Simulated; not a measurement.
A plane-wave DFT run (scalar-relativistic PAW potentials unless the input names others): input and command.

```yaml
crystal:
  lattice:
    - [0.0, 2.6430369921, 4.401861826]
    - [1.5993980323, 0.0, 4.401861826]
    - [1.5993980323, 2.6430369921, 0.0]
  atoms:
    - { symbol: Zr, position: [0.5, 0.5, 0.5] }
    - { symbol: B, position: [0.2139490863, 0.2139490863, 0.7860509137] }
    - { symbol: B, position: [0.7860509137, 0.7860509137, 0.2139490863] }
basis:
  ecutwfc: 500
kpoints:
  mp_grid: { grid: [18, 18, 18], kspacing: 0.3 }
hamiltonian:
  xc: r2scan
scf:
  occupations: { method: gaussian, width: 0.1 }
  max_iter: 60
output:
  forces: true
  eigenvalues: true
  stress: true
```

```bash
dft run input.yaml --threads 1 --pin off --max-ram 2560MiB --backend cpu --events-out ev --progress --plain --runs-dir out
```

Q: Will this input run?

A: The program refuses it, because of a mesh typed together with a spacing (kpoints.mp_grid.kspacing: not typed → 0.3). Without that key it is accepted.

Abridged log:
```
Error: invalid value for `kpoints.mp_grid.kspacing`: mutually exclusive with `grid` — set one or the other
```